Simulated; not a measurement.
The calculation used DFT PBE, scalar-relativistic, plane waves, PAW. Several structures of Sb₅Se were relaxed, and the powder pattern of one of them was computed from 10° to 70° in 2θ (λ = 1.5406 Å; lines under 1 % are left out).

Cu Kα1 powder pattern (kinematic, no thermal factors).
2θ (°) (relative intensity): 15.26 (34), 18.25 (12), 23.87 (6), 26.59 (14), 30.80 (25), 32.44 (34), 36.03 (100), 36.98 (23), 40.22 (6), 41.13 (6), 45.34 (2), 46.12 (6), 46.95 (3), 48.87 (14), 50.77 (9), 54.77 (22), 56.49 (4), 57.20 (2), 58.22 (3), 61.21 (3), 63.79 (5), 64.16 (3), 66.02 (17), 67.32 (16), 67.93 (22)

Question: Which structure gives it?
A. Space group P4/mmm (No. 123), tetragonal, a = 3.743 Å, c = 11.244 Å. Sb on a site of symmetry 4mm is surrounded by 8 Sb at 3.24–3.30 Å, 1 Se at 3.66 Å and 5 Sb at 3.74–3.93 Å; around Sb on a second site of symmetry 4mm lie 4 Se at 3.20 Å, 4 Sb at 3.24 Å and 6 Sb at 3.59–3.83 Å; Se is surrounded by 8 Sb at 3.20 Å, 2 Sb at 3.66 Å and 4 Se at 3.74 Å; 1 more site not described.
B. Space group F-43m (No. 216), cubic, a = 8.764 Å. Sb on a site of symmetry -43m is surrounded by 12 Sb at 3.64 Å and 4 Se at 3.80 Å; Sb on a site of symmetry 3m has 6 Sb at 3.05–3.15 Å, 3 Se at 3.63 Å and 3 Sb at 3.64 Å; Se is surrounded by 16 Sb at 3.63–3.80 Å (long contacts).
C. Space group P6/mmm (No. 191), hexagonal, a = 6.699 Å, c = 4.858 Å. Sb on a site of symmetry mmm is surrounded by 4 Sb at 3.10 Å, 4 Sb at 3.35 Å and 2 Se at 3.35 Å; around Sb on a site of symmetry -6m2 lie 6 Sb at 3.10 Å; Se has 6 Sb at 3.35 Å.
D. Space group P-6m2 (No. 187), hexagonal, a = 4.101 Å, c = 12.032 Å. Around Sb on a site of symmetry 3m lie 3 Sb at 3.05 Å and 3 Se at 3.10 Å; Sb on a second site of symmetry 3m has 6 Sb at 3.05–3.16 Å; Se has 6 Sb at 3.10 Å; 1 more site not described.

Answer: C. Its strongest line, at 2θ = 36.03°, has d = λ/(2 sin θ) = 2.491 Å and is the (2 0 1) reflection of the conventional P6/mmm cell with a = 6.699 Å, c = 4.858 Å. The others have their strongest lines at 33.8° (A); 33.9° (B); 33.7° (D).

The cells needn't be stable.
